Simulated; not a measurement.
Theory: DFT PBE, scalar-relativistic, plane waves, PAW. All cells share a 420 eV cutoff and Γ-centred k meshes spaced at most about 0.3 Å⁻¹ (about 0.25 or finer for metals, 2π included). No spin polarisation.

Temperature and zero-point effects are left out.

Two forms of ZnSnN2 were relaxed alike.

A.

```yaml
crystal:
  lattice:
    - [3.40691, 0.00000, 0.00000]
    - [0.00000, 5.88665, 0.00000]
    - [0.00000, 0.00000, 5.53655]
  atoms:
    - { symbol: Zn, position: [0.00000, 0.16795, 0.49851] }
    - { symbol: Zn, position: [0.00000, 0.83205, 0.99851] }
    - { symbol: Sn, position: [0.50000, 0.32847, 0.99990] }
    - { symbol: Sn, position: [0.50000, 0.67153, 0.49990] }
    - { symbol: N, position: [0.00000, 0.16077, 0.87296] }
    - { symbol: N, position: [0.50000, 0.33362, 0.37863] }
    - { symbol: N, position: [0.50000, 0.66638, 0.87863] }
    - { symbol: N, position: [0.00000, 0.83923, 0.37296] }
```

B.

```yaml
crystal:
  lattice:
    - [2.98044, -1.58658, 0.00000]
    - [2.98044, 1.58658, 0.00000]
    - [-0.29093, 0.00000, 5.43662]
  atoms:
    - { symbol: Zn, position: [0.87552, 0.87552, 0.55522] }
    - { symbol: Sn, position: [0.17595, 0.17595, 0.01364] }
    - { symbol: N, position: [0.86701, 0.86701, 0.19306] }
    - { symbol: N, position: [0.58027, 0.58027, 0.73807] }
```

Problem. Which would you expect to be lower, and how large is the difference?

Solution. A is lower, by 141 meV/atom. A has Zn and Sn ordered on wurtzite sites, space group Pmc2_1 (No. 26), 13.9 Å³/atom and no gap on its mesh; B has space group Cm (No. 8), 12.9 Å³/atom and a gap of 0.22 eV. Counting N atoms around Sn and Zn (those within 1.25 times the shortest such distance or 1.15 times the sum of covalent radii), A has Zn 4, Sn 4 and B has Zn 4, Sn 5. The lower one is the more open, so pressure narrows the difference. Even the lower one lies +0.07 eV/atom against the reference forms of the elements (uncorrected), a margin that errors in the energy of the gaseous reference can exceed. In A, Zn has 4 N at 2.06–2.07 Å; around Sn lie 4 N at 2.09–2.10 Å; N on its first site has 2 Zn at 2.06–2.07 Å and 2 Sn at 2.09 Å; 1 more site not described. In B, Zn has 2 N at 1.97–2.07 Å and 2 N at 2.21 Å; around Sn lie 5 N at 2.13–2.24 Å; N on its first site is surrounded by 1 Zn at 1.97 Å and 3 Sn at 2.13–2.16 Å; 1 more site not described. Origin: A, invented; B, invented, then shaken at random and relaxed again.

Kohn–Sham gaps at this level usually fall short of measured ones. The zero gap of Pmc2_1 may come from the functional, which often closes small gaps. Cells relaxed within their symmetry can be saddle points.
